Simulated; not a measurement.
## Relaxing rhenium (omega (AlB2-type))

These are results of an electronic-structure code, DFT, RPBE, plane waves (420 eV) with PAW, scalar-relativistic, not measurements. The PAW files were generated under PBE, with cores re-solved for the functional.

k-point mesh 8×8×12, Fermi-Dirac smearing 0.1 eV, no spin polarisation. Cell and atoms relax.

Starting structure:

```yaml
crystal:
  lattice:
    - [4.3646887072, 0.0, 0.0]
    - [-2.1823443536, 3.7799313, 0.0]
    - [0.0, 0.0, 2.6755541775]
  atoms:
    - { symbol: Re, position: [0.0, 0.0, 0.0] }
    - { symbol: Re, position: [0.3333333333, 0.6666666667, 0.5] }
    - { symbol: Re, position: [0.6666666667, 0.3333333333, 0.5] }
hamiltonian:
  xc: rpbe
  pseudopotentials:
    kind: paw
    paw:
      Re: "pseudopotentials/Re.paw"
basis:
  ecutwfc: 420
  fft_grid_basis: typed
kpoints:
  mp_grid: { grid: [8, 8, 12], shift: [0, 0, 0] }
magnetization:
  spin_polarized: false
scf:
  occupations: { method: fermi_dirac, width: 0.1 }
relax:
  max_steps: 60
  f_tol: 0.01
  cell: {}
```

Task: What cell does the relaxation end in?

Result: P6/mmm with a = 4.396 Å, c = 2.755 Å (c/a = 0.627); 15.37 Å³ per atom against 14.71 at the start (4.4 %).

Task: How much energy does the relaxation gain?

Result: 37.1 meV per atom.

Path of the relaxation (the plane waves are chosen anew near the end, which can shift the energy a little):

| step | E − E(final) (meV/atom) | V (Å³/atom) | P (GPa) | max force (eV/Å) |
| --- | --- | --- | --- | --- |
| 0 | 37.12 | 14.714 | 15.65 | 0.000 |
| 1 | 36.58 | 16.118 | -14.29 | 0.000 |
| 2 | 1.22 | 15.438 | -1.55 | 0.000 |
| 3 | 0.76 | 15.362 | 0.11 | 0.000 |
| 4 | 0.76 | 15.367 | 0.00 | 0.000 |
| 5 | 0.00 | 15.367 | 0.00 | 0.000 |

Timing: the RPBE relaxation behind this (3 atoms in its input) took 12 s (wall time) on 2 threads of Intel Xeon Platinum 8559C (Emerald Rapids). Command: `dft run input.yaml --threads 2 --pin off --max-ram 5120MiB --backend cpu --events-out ev --progress --plain --runs-dir out`. The host was shared, so the time is rough. The program was a development build.
